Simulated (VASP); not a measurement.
Runs of VASP 6.6.1 on SiC. It takes space group Imm2 (No. 44, orthorhombic). The conventional cell has a = 3.079 Å, b = 3.136 Å, c = 4.354 Å, α = 90.00°, β = 90.00°, γ = 90.00°. Si (site symmetry mm2) is surrounded by 4 C at 1.89 to 1.91 Å. C (site symmetry mm2) has 4 Si at 1.89 to 1.91 Å as nearest neighbours. The cell was built by a generator and isn't the measured one.

```tsv
task	level	spin	cell	k mesh	cutoff (eV)	grid for exact exchange (PRECFOCK)	screening parameter	gap on the mesh (eV)	pressure (GPa)	largest force (eV/Å)
electrostatic potential	PBE	off	Imm2, 10.51 Å³/atom	8 × 6 × 8	520	-	-	1.27	-0.1	0.14
band structure	PBE	off	Imm2, 10.51 Å³/atom	8 × 6 × 8	520	-	-	1.27	-0.1	0.14
band structure	PBE	non-collinear, zero start, SOC	Imm2, 10.51 Å³/atom	8 × 6 × 8	520	-	-	-	-0.1	0.14
band structure	HSE06	off	Imm2, 10.51 Å³/atom	7 × 5 × 7	520	Fast	0.2 1/A	2.15	-5.2	0.13
relaxation of cell and atoms	PBE	off	relaxed	8 × 6 × 8	600	-	-	(a)	0.0	-
```

Alike in all rows: potentials or basis VASP PAW PBE potentials, release 64 (Si, C); smearing gaussian 0.02 eV.

Estimate the missing entries.

(a) 1.28.

Caveats: the PAW data sets were made with another functional, which shifts forces and pressure a little (some runs); the run breaks the cell's symmetry a little (some runs).

A k mesh can miss the band edges.

Run times: 5 timed runs behind this (inputs of 4 atoms) took 4.7 s to 9.3 min of wall time each (median 12 s), on 4 MPI ranks of Intel Xeon 6975P-C (Granite Rapids). For example: PBE band structure, 6.3 s; PBE cell relaxation, 12 s; PBE band structure with spin-orbit coupling, 34 s; HSE06 band structure, 9.3 min. The times give a sense of scale, and aren't a controlled comparison. The hosts were shared with other jobs.
